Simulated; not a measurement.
Level of theory: DFT PBE, scalar-relativistic, plane waves, PAW. Settings: cutoff 420 eV, Γ-centred meshes spaced at most about 0.3 Å⁻¹, and about 0.25 Å⁻¹ or finer for metals (2π included), Gaussian smearing. No spin polarisation.

These are static total energies at zero pressure.

Two forms of Pd₂PtS₃ were relaxed alike.

A. Space group I4/mmm (No. 139), tetragonal, a = 4.804 Å, c = 9.231 Å. Around Pd lie 2 S at 2.31 Å; around Pt lie 4 S at 2.40 Å; S on a site of symmetry mmm is surrounded by 2 Pd at 2.31 Å, 2 Pt at 2.40 Å and 2 S at 2.40 Å; S on a site of symmetry 4/mmm has 4 S at 2.40 Å.

B. Space group P6/mmm (No. 191), hexagonal, a = 4.891 Å, c = 4.678 Å. Around Pd lie 2 S at 2.34 Å, 3 Pd at 2.82 Å and 3 Pt at 2.82 Å; Pt is surrounded by 2 S at 2.34 Å and 6 Pd at 2.82 Å; S on a site of symmetry -6m2 has 2 Pd at 2.34 Å and 6 S at 2.82 Å; S on a site of symmetry 6/mmm has 2 Pt at 2.34 Å and 6 S at 2.82 Å.

**Question.** Which would you expect to be lower, and how large is the difference?

**Answer.** B is lower, by 10 meV/atom. A has space group I4/mmm (No. 139), 17.8 Å³/atom and no gap on its mesh; B has space group P6/mmm (No. 191), 16.1 Å³/atom and no gap. Counting S atoms around Pd and Pt (those within 1.25 times the shortest such distance or 1.15 times the sum of covalent radii), A has Pd 2, Pt 4 and B has Pd 2, Pt 2. A holds S–S nets (shortest 2.40 Å); in B the shortest S–S distance is 2.82 Å. The denser one is the lower, and pressure would at first widen the difference. Even the lower one lies +0.23 eV/atom against the reference forms of the elements (uncorrected), so neither is stable at this level. Both come from invented guesses. The lowest form computed isn't among them: it has Pd and Pt ordered on caesium chloride sites, space group P4/mmm (No. 123), 15.1 Å³/atom and lies 42 meV/atom below the best shown.

For metals, differences of a few meV/atom aren't resolved. Spin–orbit coupling, which can matter for Pt, is left out. Cells relaxed within their symmetry can be saddle points. Some candidate types were left out of the draw beforehand, so a known form may be missing.
